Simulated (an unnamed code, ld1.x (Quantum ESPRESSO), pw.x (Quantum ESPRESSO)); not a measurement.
# Equation-of-state test of one TM potential (scandium)

| Item | Value |
| --- | --- |
| Element | scandium |
| Generator | ld1.x (Quantum ESPRESSO) 7.5 |
| Type | norm-conserving Troullier–Martins (Kleinman–Bylander form) |
| Functional | LDA (PW92) |
| Relativity | scalar-relativistic |
| Frozen core | [Ne] 3s2 |
| Valence charge | 9 |
| Reference configuration | 3p6 3d1 4s2 4p0 |
| Partial waves | 3p (bound): rc 1.90 bohr; 3d (bound): rc 1.65 bohr; 4f channel at 0.25 Ry: rc 2.45 bohr; 4s (bound): rc 3.10 bohr |
| Local potential | the s channel |
| Core correction | none |

Atomic tests: cutoffs needed: 60 Ry and 80 Ry (the cutoffs (Ry, on a coarse ladder) from which the occupation-weighted sum of valence levels, in a spherical-Bessel basis at the reference potential, stays within 10 and 1 mRy of its value at 400 Ry); ghost test: no extra level below or beside the all-electron valence levels (p, d, f, s tested) (spherical-Bessel basis up to 400 Ry, 20 bohr box); largest excitation error: -1193 meV (all-electron minus pseudo) for 3p6 3d1 4s0 4p2, out of 7 test configurations.

Crystal test: bcc Sc in pw.x 7.5, no spin, 13³ k-points, Fermi–Dirac smearing 0.01 Ry, cutoffs 100/400 Ry. The reference is all-electron LAPW (unnamed code) with the same functional, mesh and smearing; V0 and B0 come from Birch–Murnaghan fits to the pressures at five volumes. Errors are pseudo minus all-electron; Δ is the rms difference of the E(V) curves that follow from these fits, minima aligned, over ±6 % about the mean V0. Mesh and smearing are coarse, so the numbers serve the comparison and aren't converged zero-temperature values; the lattice is a test structure that the element need not adopt.

| V (Å³/atom) | P all-electron (GPa) | P pseudo (GPa) |
| --- | --- | --- |
| 21.672 | 3.26 | 14.26 |
| 22.243 | 1.56 | 12.08 |
| 22.813 | 0.03 | 10.10 |
| 23.383 | -1.35 | 8.31 |
| 23.954 | -2.60 | 6.69 |

All-electron: a0 = 3.574 Å (V0 = 22.83 Å³/atom), B0 = 58.1 GPa.

Pseudopotential: mean pressure error (GPa): +10.11. The pressure does not cross zero within the volumes sampled, so no fit is given. The largest radius (3.10 bohr) exceeds half the bond length (2.92 bohr), so the spheres overlap, which is one possible source of error among others. This is a poor potential for the solid.

Problem. At the middle volume, how do free energy and pressure move when the wave cutoff is lowered (ecutrho kept at four times it)?

Solution.

```json
{"cutoff (Ry)": "45", "shift of F (meV/atom)": "+1041.4", "shift of P (GPa)": "-23.30"}
{"cutoff (Ry)": "60", "shift of F (meV/atom)": "+117.4", "shift of P (GPa)": "-5.19"}
{"cutoff (Ry)": "80", "shift of F (meV/atom)": "+1.5", "shift of P (GPa)": "-0.13"}
```

The 8 pw.x runs together took about 2.7 min on one core of a shared server CPU.
